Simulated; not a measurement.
## Two states of CsCrP2S7

```xyz
11
Lattice="6.6060 0.0000 0.0000 -0.7781 6.4554 0.0000 0.0000 0.0000 23.2304" Properties=species:S:1:pos:R:3 pbc="T T T"
Cs    6.1503    1.2028   12.4830
Cr    3.0025    3.3471    8.7883
P     5.7615    4.4365    9.5183
P     2.2565    0.5658    8.5000
S     4.1403    4.2849   10.7629
S     2.4538    2.7577   14.0037
S     5.6896    3.9933   14.7304
S     3.0697    1.1104   10.2382
S     1.0688    3.7471   10.7063
S     2.7875    6.0142   14.3397
S     0.0494    0.2086    8.9204
```

The numbers come from plane-wave PAW DFT: r2SCAN, with U_eff = 6.82 eV on Cr d (atomic projectors), dipole correction along c with an applied field of -0.176 V/Å, 500 eV, 3×3×1 Γ-centred k points, cold occupations (width 0.2248 eV). Nothing was relaxed.

State A: Cr2 down, S6 up, S7 up, S10 up (collinear spin). State B: Cr2 up, S6 up, S7 up, S10 up (collinear spin).

Q: Compare the two self-consistent states.

A: State A is lower by 2.0 meV an atom at zero smearing. So small a gap isn't resolved on this mesh where a state is a metal.

```json
{"state": "A", "free energy (meV/atom)": "0.0", "largest moment in a small sphere (μB)": "3.99", "net moment (μB/cell)": "1.08", "gap on mesh (eV)": "0.13", "pressure (GPa)": "-0.9", "largest force (eV/Å)": "2.72"}
{"state": "B", "free energy (meV/atom)": "1.9", "largest moment in a small sphere (μB)": "3.99", "net moment (μB/cell)": "9.99", "gap on mesh (eV)": "metal", "pressure (GPa)": "-0.9", "largest force (eV/Å)": "2.74"}
```

Origin: a slab in vacuum, so it need not be a known compound. Caveats: the exchange-correlation potential is rough where the density is thin; another magnetic order, which this cell may not hold, can open a gap; the k mesh is coarse if the cell is a metal; atoms or cell far from equilibrium; wide smearing; the gap is not wide against the smearing; stress is the mean over slab and vacuum.

Timing: of two timed runs behind this (inputs of 11 atoms), the shorter took 63 s of wall time and the longer 77 s, on 4 threads (processor not recorded). The program was a development build.
